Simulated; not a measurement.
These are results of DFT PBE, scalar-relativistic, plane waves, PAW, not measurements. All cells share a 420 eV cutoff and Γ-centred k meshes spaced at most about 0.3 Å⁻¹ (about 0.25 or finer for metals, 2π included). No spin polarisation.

Temperature and zero-point effects are left out.

Question: Which of these relaxed structures of Ca3PbO is the lowest in energy?
A.

```xyz
10
Lattice="3.5660 2.0588 7.9257 -3.5660 2.0588 7.9257 0.0000 -4.1177 7.9257" Properties=species:S:1:pos:R:3 pbc="T T T"
Ca   -1.4506   -2.0588    9.9071
Ca    2.5083   -0.2269    9.9071
Ca   -1.0577    2.2857    9.9071
Ca    1.4506    2.0588   13.8699
Ca   -2.5083    0.2269   13.8699
Ca    1.0577   -2.2857   13.8699
Pb    0.0000    0.0000   11.8885
Pb    0.0000    0.0000    0.0000
O     0.0000    0.0000   17.8328
O     0.0000    0.0000    5.9443
```

B.

```xyz
5
Lattice="4.3128 2.4900 3.5997 -4.3128 2.4900 3.5997 0.0000 -4.9800 3.5997" Properties=species:S:1:pos:R:3 pbc="T T T"
Ca   -2.5860    1.4930    6.3199
Ca    2.5860    1.4930    6.3199
Ca    0.0000   -2.9860    6.3199
Pb    0.0000    0.0000    5.3837
O     0.0000    0.0000    1.9574
```

Answer: A. The other, B, lies 276 meV/atom higher. Forms: A R-3c; B R3m. Counting Ca or Pb atoms around O (for each partner element, those within 1.25 times its shortest distance or 1.15 times the sum of covalent radii, where it is the nearest in units of that sum or under 1.3): A has O 3; B has O 3. Both come from invented guesses. The lowest form computed isn't among them: it has the antiperovskite type, space group Pm-3m (No. 221), 23.2 Å³/atom, is reached from a cell as deposited in COD and lies 287 meV/atom below the best shown.

Spin–orbit coupling, which can matter for Pb, is left out. Cells relaxed within their symmetry can be saddle points. Some structure types and database cells were kept out of the candidates from the start, so a known form may be missing.
